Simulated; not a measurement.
Method: DFT PBE, scalar-relativistic, plane waves, PAW. All cells share a 420 eV cutoff and Γ-centred k meshes spaced about 0.3 Å⁻¹ or finer (0.25 for metals, 2π included). No spin polarisation.

Relaxed structures of W₂C₃, with energies over the first row. Coordination counts C atoms around W (those within 1.25 times the shortest such distance or 1.15 times the sum of covalent radii).

```tsv
#	form	sites	V (Å³/atom)	coordination	ΔE (meV/atom)
1	Cmmm	W 4f; C 4i, 2d	10.7	W 6	0
2	P6_3/mmc	W 4f; C 2b, 4f	9.5	W 7	43
3	P-4m2	W 2g; C 1a, 2g	10.3	W 7	53
```

A further structure, relaxed alike:

```xyz
10
Lattice="2.9558 0.0000 0.0000 -1.4779 2.5598 0.0000 0.0000 0.0000 12.8286" Properties=species:S:1:pos:R:3 pbc="T T T"
W     1.4779    0.8533    8.1879
W     1.4779    0.8533   11.0550
W     0.0000    1.7065    4.6407
W     0.0000    1.7065    1.7736
C     1.4779    0.8533    5.9246
C     0.0000    1.7065    6.9040
C     0.0000    1.7065    9.6214
C     0.0000    1.7065   12.3389
C     1.4779    0.8533    0.4897
C     1.4779    0.8533    3.2071
```

Question: Place it among the others.

Answer: It is the lowest, 70 meV/atom below row 1, with space group P6_3/mmc (No. 194) and 9.7 Å³/atom. Counting C atoms around W, this cell has W 7 and row 1 has W 6. Row 1 holds C–C pairs (shortest 1.43 Å); in this cell the shortest C–C distance is 1.97 Å. Around W lie 7 C at 2.14–2.26 Å and 7 W at 2.87–2.96 Å; C on a site of symmetry 3m has 3 C at 1.97 Å and 4 W at 2.14–2.26 Å; around C on a site of symmetry -6m2 lie 6 W at 2.23 Å.

Even the lowest cell shown lies +0.56 eV/atom against the elements' standard structures at this level. For metals, differences of a few meV/atom aren't resolved. Spin–orbit coupling, which can matter for W, is left out. With atoms moved at random, the further cell (by 254 meV/atom) fell into a lower structure. Row 1, row 2 and row 3 had no clear such test and can be saddle points. Some types were kept out of the candidates beforehand, so the set may lack a known form.

Wall time of the runs, where recorded: PBE cell relaxation (4 runs, 5 to 10 atoms), 87 s to 4.2 min each on one thread; PBE phonon run, 4.7 min on 3 threads. They ran on Intel Xeon Platinum 8259CL (Skylake/Cascade Lake). Launch command of the longest: `dft run input.yaml --threads 3 --pin off --max-ram 7680MiB --backend cpu --events-out ev --progress --plain --runs-dir out`. This isn't a like-for-like benchmark. The hosts were shared with other jobs. The program was a development build.
